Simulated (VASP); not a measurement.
The system is Ga2PN.

```
Ga P N
1.0
     4.10270    0.00000    0.00000
    -2.05135    3.55304    0.00000
     0.00000    0.00000    4.30784
Ga P N
2 1 1
Direct
  0.33333 0.66667 0.00000
  0.66667 0.33333 0.00000
  0.00000 0.00000 0.50000
  0.00000 0.00000 0.00000
```

The cell was built by a generator and needn't be a form met in nature.

| Item | Value |
| --- | --- |
| Program | VASP 6.6.1 |
| Task | relaxation of cell and atoms |
| Functional | PBE |
| Potentials or basis | VASP PAW PBE potentials, release 64 (Ga_d, P, N) |
| Cutoff | 520 eV |
| k mesh | 4 × 4 × 4 |
| Occupations | gaussian, width 0.15 eV |
| Spin | no spin polarisation |

At the start: pressure 11.3 GPa; volume 15.70 Å³/atom.

**Question.** Where does the relaxation end?

**Answer.** Over 8 steps the energy falls by 557.6 meV/atom and the volume is 17.47 Å³/atom (+11.3 %); space group P6/mmm (No. 191, to 0.05 Å).

The path:
```tsv
step	energy change (eV)	largest force (eV/Å)	pressure (GPa)	volume (Å³)
1	0.0000	0.0000	11.33	62.80
2	-1.3144	0.0000	-3.68	72.89
3	-1.7306	0.0000	-7.80	79.62
4	-2.0742	0.0000	1.16	72.24
5	-2.1948	0.0000	-2.36	74.65
6	-2.2287	0.0000	-1.37	71.83
7	-2.2226	0.0000	0.87	68.75
8	-2.2303	0.0000	0.09	69.89
```

Final structure:
```
Ga P N
1.0
     4.77023    0.00000    0.00000
    -2.38512    4.13114    0.00000
     0.00000    0.00000    3.54678
Ga P N
2 1 1
Direct
  0.33333 0.66667 0.00000
  0.66667 0.33333 0.00000
  0.00000 0.00000 0.50000
  0.00000 0.00000 0.00000
```

Caveat: the k mesh is coarse (spacing up to 0.44 Å⁻¹), so the values aren't converged.

Run time: the PBE cell relaxation behind this (4 atoms in its input) needed 22 s (wall time) on 2 MPI ranks of Intel Xeon Platinum 8375C (Ice Lake). Launch command: `mpirun -np 2 vasp_std > vasp.out`. The host was shared with other jobs, which can slow a run.
